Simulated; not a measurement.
# CeSi₂Ni, relaxation

The input file (plane waves):

```yaml
crystal:
  lattice:
    - [4.14588, 0.0, 0.0]
    - [2.07294, -8.192886, 0.0]
    - [0.0, 0.0, -4.108032]
  atoms:
    - { symbol: Si, position: [0.4572, 0.0856, 0.75] }
    - { symbol: Si, position: [0.5428, 0.9144, 0.25] }
    - { symbol: Ce, position: [0.1087, 0.7826, 0.75] }
    - { symbol: Ce, position: [0.8913, 0.2174, 0.25] }
    - { symbol: Si, position: [0.7483, 0.5034, 0.75] }
    - { symbol: Si, position: [0.2517, 0.4966, 0.25] }
    - { symbol: Ni, position: [0.3179, 0.3642, 0.75] }
    - { symbol: Ni, position: [0.6821, 0.6358, 0.25] }
  symmetry: { tolerance: 0.0003 }
kpoints:
  mp_grid: { grid: [8, 8, 8], shift: [0, 0, 0] }
magnetization:
  spin_polarized: false
scf:
  occupations: { method: fermi_dirac }
hamiltonian:
  pseudopotentials: { kind: paw }
  xc: lda
basis:
  ecutwfc: 420
output:
  forces: true
  stress: true
  eigenvalues: true
relax:
  max_steps: 40
  cell: {}
```

Launch command:

```bash
dft run input.yaml --threads 1 --pin off --max-ram 2560MiB --backend cpu --events-out ev --progress --plain --runs-dir out
```

Origin of the cell: a known structure type with other elements, at an estimated volume, so it need not be a known compound.

The smearing width isn't typed, so it takes its default of 0.1 eV.

Output (shortened):

```
SCF iter   1: F=—  HF=-26783.435850 eV  Δρ=3.38e-2  dr2=1.69e0
SCF iter   2: F=—  HF=-26783.367624 eV  Δρ=1.55e-2  dr2=3.80e-1
SCF iter   3: F=—  HF=-26783.341529 eV  Δρ=3.77e-3  dr2=2.44e-2  defer=6
SCF iter   4: F=—  HF=-26783.339446 eV  Δρ=7.70e-4  dr2=1.58e-3  defer=6
SCF iter   5: F=—  HF=-26783.339175 eV  Δρ=3.58e-4  dr2=1.26e-4  defer=6
SCF iter   6: F=—  HF=-26783.339151 eV  Δρ=9.08e-5  dr2=1.65e-5  defer=6
SCF iter   7: F=—  HF=-26783.339146 eV  Δρ=4.15e-5  dr2=3.87e-6  defer=6
SCF iter   8: F=—  HF=-26783.339145 eV  Δρ=1.32e-5  dr2=7.21e-7  defer=6
SCF iter   9: F=—  HF=-26783.339145 eV  Δρ=8.28e-6  dr2=1.32e-7  defer=6
SCF iter  10: F=-26783.339145 eV  HF=-26783.339145 eV  Δρ=4.16e-6  dr2=2.67e-8
relax step   1: F+E_penalty+E_count = -26783.339145 eV  Δ(F+E_penalty+E_count) = +0.000e0 eV  max|allowed force component| = 3.576e-1 eV/Å  Δτ_max = 0.0000 Å  P = -8.804 GPa  Ω = 139.536 Å³ […]
relax step   2: F+E_penalty+E_count = -26783.652425 eV  Δ(F+E_penalty+E_count) = -3.133e-1 eV  max|allowed force component| = 5.536e-1 eV/Å  Δτ_max = 0.0930 Å  P = +0.567 GPa  Ω = 128.156 Å³ […]
relax step   3: F+E_penalty+E_count = -26783.668274 eV  Δ(F+E_penalty+E_count) = -1.585e-2 eV  max|allowed force component| = 4.477e-1 eV/Å  Δτ_max = 0.0954 Å  P = +0.864 GPa  Ω = 128.331 Å³ […]
relax step   4: F+E_penalty+E_count = -26783.690805 eV  Δ(F+E_penalty+E_count) = -2.253e-2 eV  max|allowed force component| = 5.903e-2 eV/Å  Δτ_max = 0.0431 Å  P = +0.046 GPa  Ω = 128.901 Å³ […]
relax step   5: F+E_penalty+E_count = -26783.691146 eV  Δ(F+E_penalty+E_count) = -3.402e-4 eV  max|allowed force component| = 5.520e-3 eV/Å  Δτ_max = 0.0039 Å  P = -0.002 GPa  Ω = 128.943 Å³ […]
relax step   6: F+E_penalty+E_count = -26783.687990 eV  Δ(F+E_penalty+E_count) = +3.155e-3 eV  max|allowed force component| = 5.447e-3 eV/Å  Δτ_max = 0.0000 Å  P = -0.022 GPa  Ω = 128.943 Å³  stress off target by 6.73e-2 GPa […]
relax step   7: F+E_penalty+E_count = -26783.688017 eV  Δ(F+E_penalty+E_count) = -2.638e-5 eV  max|allowed force component| = 1.493e-3 eV/Å  Δτ_max = 0.0003 Å  P = +0.005 GPa  Ω = 128.915 Å³ […]
relax step   8: F+E_penalty+E_count = -26783.688005 eV  Δ(F+E_penalty+E_count) = +1.157e-5 eV  max|allowed force component| = 1.497e-3 eV/Å  Δτ_max = 0.0000 Å  P = +0.005 GPa  Ω = 128.915 Å³  stress off target by 1.16e-2 GPa […]
SCF 8 converged in 6 iterations: F = -26783.688005 eV  dr2 = 2.11e-12
basis re-selected at this cell: Δ(F+E_penalty+E_count) = +1.157e-5 eV, ΔP = -0.000 GPa vs the last step (what re-selecting the basis moved, of the pressure what is left beyond the Pulay corre […]
SCF converged after 6 iterations
Free energy (F): -26783.688005 eV
Harris-Foulkes:  -26783.688005 eV  (|F-HF|=1.82e-11)
Internal energy: -26783.400604 eV  (E = F + TS)
E sigma→0 (E₀):  -26783.544304 eV
Entropy (-TS):   -0.287401 eV (-35.925 meV/atom)
Fermi energy:    14.035359 eV
--- Per-component energies (eV) ---
  E_band       = -611.157470
  E_kinetic    = 1502.035825
  E_local      = -11418.837342  (includes V_loc(G=0)·N_el)
  E_nonlocal   = 1288.240936
  E_hartree    = 4965.107023
  E_xc         = -848.093600
  E_vxc        = -923.468452  (∫ρ·V_xc dr)
  E_paw        = -15667.005285  (= ΣΔE_a)
  E_vpaw       = -989.343454  (= ΣTr[D̂ρ^β])
  E_aug_tail   = 0.000937  (compensation charges beyond the density's cutoff)
  E_ewald      = -6606.925362
  E_core_change = 2.076264  (= ΣΔE_core)
  E_smearing   = -0.287401  (= −TS)
  Σ components = -26783.688005   (vs F -26783.688005, Δ=0.00e0)
--- Forces (eV/Å), atoms counted from 1 ---
  atom   1  Si     0.000000    -0.001497     0.000000
  atom   2  Si     0.000000     0.001497     0.000000
  atom   3  Ce     0.000000    -0.000624     0.000000
  atom   4  Ce     0.000000     0.000624     0.000000
  atom   5  Si     0.000000    -0.000066     0.000000
  atom   6  Si     0.000000     0.000066     0.000000
  atom   7  Ni     0.000000     0.001359     0.000000
  atom   8  Ni     0.000000    -0.001359     0.000000
  max |Σ_I F_I| component: 4.34e-19 eV/Å
--- Stress (GPa, compression-positive) ---
        0.000377       0.000000       0.000000
        0.000000       0.011626       0.000000
        0.000000       0.000000       0.001520
  P = ⅓ Tr σ = 0.0045 GPa (0.045 kbar)
--- Relaxed structure (6 steps of the walk, 6 accepted, 2 SCFs on fresh bases) ---
  F+E_penalty+E_count = -26783.688005 eV   max|allowed force component| = 1.497e-3 eV/Å   (the final SCF, on the basis selected at the relaxed cell)
  cell:  # Å, volume = 128.9153 Å³
    - [4.032720, 0.0, 0.0]
    - [2.016360, -8.009448, 0.0]
    - [0.0, 0.0, -3.991203]
  atoms:
    - { symbol: Si, position: [0.459639, 0.080722, 0.750000] }
    - { symbol: Si, position: [0.540361, 0.919278, 0.250000] }
    - { symbol: Ce, position: [0.106255, 0.787491, 0.750000] }
    - { symbol: Ce, position: [0.893745, 0.212509, 0.250000] }
    - { symbol: Si, position: [0.750633, 0.498734, 0.750000] }
    - { symbol: Si, position: [0.249367, 0.501266, 0.250000] }
    - { symbol: Ni, position: [0.319121, 0.361758, 0.750000] }
    - { symbol: Ni, position: [0.680879, 0.638242, 0.250000] }
```

Caveats: f shells without a U or exact exchange are poorly placed; no spin polarisation, so a magnetic state may lie lower; no spin-orbit coupling, though heavy elements are present; the relaxation held the start's symmetry, so the end may be a saddle point.

Time: 6.6 min on 1 thread of Intel(R) Xeon(R) Platinum 8375C CPU @ 2.90GHz (Ice Lake), with other jobs on the host, peak memory 0.91 GiB, from the program's own first density.
